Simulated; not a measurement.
# Calculated Sn-119 Mössbauer parameters for SnH₈N₂F₆

Cell: a Materials Project structure (computed, not necessarily an observed phase), its atoms then relaxed with PBE in this cell.

Space group P-3m1 (No. 164); a = 6.2864, c = 4.8407 Å, γ = 120.00°.

```csv
site,Wyckoff,site symmetry,x,y,z
Sn,1a,-3m.,0.0000,0.0000,0.0000
H2,2d,3m.,0.3333,0.6667,0.8670
H4,6i,.m.,0.5110,0.7555,0.5789
N,2d,3m.,0.3333,0.6667,0.6547
F,6i,.m.,0.3050,0.1525,0.7684
```

One atom of each set is listed.

Computed with an electronic-structure code: DFT, r2SCAN, plane waves and PAW, scalar-relativistic, 500 eV cutoff, Γ-centred 4×4×4 k-points, Fermi–Dirac smearing 0.02 eV.

Isomer shifts (against SnO₂) follow from the electron density at the nucleus, δ = α(ρ − ρ₀), with α = 0.093 mm s⁻¹ a₀³ and ρ₀ = 183072.84 a₀⁻³ from a line fitted to 8 measured compounds at this level of theory (rms miss 0.14 mm/s). ΔE_Q = ½eQV_zz(1 + η²/3)^½ with Q = -0.132 b for the 23.9 keV state.

(1) Where do the absorption lines lie?

Answers

(1) Sn (1 atom a cell): δ = -0.26, |ΔE_Q| = 0.14 mm/s, a doublet too narrow to resolve, seen as one line at -0.26 mm/s.

The largest force is 0.4 eV/Å, so the atoms aren't at the calculated equilibrium and relaxing them would move these values. Without spin–orbit coupling (the program notes it for Sn) the gradients can shift by some per cent, and by up to a factor of two, as the program warns. With these PAW files V_zz is typically within 2 to 3 % of all-electron values, but misses above 10 % occur on Sn.

The run behind this (17 atoms in its input) took 21 s on one thread of Arm Neoverse V2. Command: `dft run input.yaml --threads 1 --pin off --max-ram 2560MiB --backend cpu --events-out ev --progress --plain --runs-dir out`. The host was shared, and the program was a development build.
